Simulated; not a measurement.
input.yaml

```yaml
crystal:
  lattice:
    - [-1.5764210569, 1.5764210569, 1.5764210569]
    - [1.5764210569, -1.5764210569, 1.5764210569]
    - [1.5764210569, 1.5764210569, -1.5764210569]
  atoms:
    - { symbol: Mo, position: [0.0, 0.0, 0.0] }
hamiltonian:
  xc: r2scan
  pseudopotentials:
    kind: paw
    paw:
      Mo: "pseudopotentials/Mo.paw"
basis:
  ecutwfc: 500
  fft_grid_basis: typed
kpoints:
  mp_grid: { grid: [23, 23, 23], shift: [0, 0, 0] }
magnetization:
  spin_polarized: false
scf:
  occupations: { method: fermi_dirac, width: 0.1 }
```

Terminal output

```
Engine: dft, x86_64-unknown-linux-gnu
Pseudopotentials: kind: paw
Pseudopotential: Mo, paw, valence charge 14, recommended cutoff 500 eV (meta_gga) 
Functional definition: r2SCAN
  parameter k0 = 0.174
  parameter k1 = 0.065
  parameter a1 = 4.9479
  exchange = r2scan_x(k0 = k0, k1 = k1, a1 = a1)
  correlation = r2scan_c
Crystal: 1 atoms, lattice volume = 15.670 Å³
Basis set: ecut = 500 eV, 381 PW (Γ), exchange–correlation on 80×80×80 points (64 copies of the dense FFT grid, shifted against one another)
Bands: 11, of which v1, the nominal top of the filled ones, is band 7 counted from 1 (6 counted from 0)
Symmetry: 48 space group operations
Space group: Im-3m (ITA 229), of the structure as read, at distance tolerance 2.5e-5 Å
k-points: 364 of 12167
Non-local potential: Mo, projectors of the file, l = 0: 3, l = 1: 2, l = 2: 2, l = 3: 1
PAW form: soft (Blöchl's): semilocal exchange-correlation on the pseudo side does not see the compensation charge
PAW frozen core: Mo, regenerated for the run's functional (the file was generated under x = pbe(κ = 0.804, μ = 0.2195149727645171), c = pbe(β = 0.06672455060314922))
PAW one-centre angular grid: Mo, 590 points (default); XC on 160 Gauss nodes
Initial density: superposition of atomic densities (neutral atoms: chi_scale 0, normalization atom), corrected by the library's trained network
Initial wavefunctions: pseudopotential atomic-orbital guess
Functional: x = r2scan, c = r2scan; τ floored in thin density (d = 2e-4 eV/Å³)
SCF iter   1: F=—  HF=-4967.608197 eV  |F-HF|=—  |Δ(HF+E_count)|=         —  Δρ=9.55e-3  dr2=1.12e-2  dr2_τ=2.00e-2  ethr=1.77e-3  ⟨swp⟩=5.0  Hψ=24515  notcnv=0
SCF iter   2: F=—  HF=-4967.607570 eV  |F-HF|=—  |Δ(HF+E_count)|=   6.27e-4  Δρ=3.13e-3  dr2=2.89e-4  dr2_τ=4.61e-4  ethr=8.01e-5  ⟨swp⟩=2.7  Hψ=9834  notcnv=0
SCF iter   3: F=—  HF=-4967.607815 eV  |F-HF|=—  |Δ(HF+E_count)|=   2.46e-4  Δρ=1.42e-3  dr2=5.77e-5  dr2_τ=1.49e-5  ethr=2.06e-6  ⟨swp⟩=1.1  Hψ=4159  notcnv=0
SCF iter   4: F=—  HF=-4967.607880 eV  |F-HF|=—  |Δ(HF+E_count)|=   6.51e-5  Δρ=5.78e-5  dr2=2.03e-7  dr2_τ=4.47e-8  ethr=4.12e-7  ⟨swp⟩=3.0  Hψ=6725  notcnv=0
iter 5 did not close the SCF: its close was put off for the readings that it lacked (scf_convergence_deferred on its scf_iter line)
SCF iter   5: F=-4967.607880 eV  HF=-4967.607880 eV  |F-HF|=9.06e-10  |Δ(HF+E_count)|=   4.07e-8  Δρ=7.08e-6  dr2=4.75e-9  dr2_τ=1.67e-9  ethr=1.45e-9  ⟨swp⟩=2.1  Hψ=6196  notcnv=0
SCF iter   6: F=-4967.607880 eV  HF=-4967.607880 eV  |F-HF|=2.73e-12  |Δ(HF+E_count)|=  7.19e-10  Δρ=8.78e-7  dr2=5.85e-11  dr2_τ=8.89e-12  ethr=3.39e-11  ⟨swp⟩=1.0  Hψ=11809  notcnv=0
SCF 1 converged in 6 iterations: F = -4967.607880 eV  dr2 = 5.85e-11
SCF converged after 6 iterations
Free energy (F): -4967.607880 eV
Harris-Foulkes:  -4967.607880 eV  (|F-HF|=2.73e-12)
Internal energy: -4967.590662 eV  (E = F + TS)
E sigma→0 (E₀):  -4967.599271 eV
Entropy (-TS):   -0.017219 eV (-17.219 meV/atom)
Fermi energy:    21.001175 eV
--- Per-component energies (eV) ---
  E_band       = -68.415504
  E_kinetic    = 439.792867
  E_local      = -782.915530  (includes V_loc(G=0)·N_el)
  E_nonlocal   = 142.142399
  E_hartree    = 258.147797
  E_xc         = -178.537843
  E_vxc        = -256.318196  (∫ρ·V_xc dr)
  E_paw        = -3217.132362  (= ΣΔE_a)
  E_vpaw       = -144.396025  (= ΣTr[D̂ρ^β])
  E_aug_tail   = 0.000003  (compensation charges beyond the density's cutoff)
  E_vtau       = 16.983198  (kinetic-family band-sum trace: ∫τ·v_τ [+ j·A + Jᵃ·Aᵃ] dr)
  E_ewald      = -1628.866788
  E_core_change = -0.221204  (= ΣΔE_core)
  E_smearing   = -0.017219  (= −TS)
  E_closure    = 0.000000  (closes the sum)
  Σ components = -4967.607880   (vs F -4967.607880, Δ=0.00e0)
```

Time and hardware: the run behind this took 8.1 s of wall time on one thread (processor not recorded). The program was a development build.
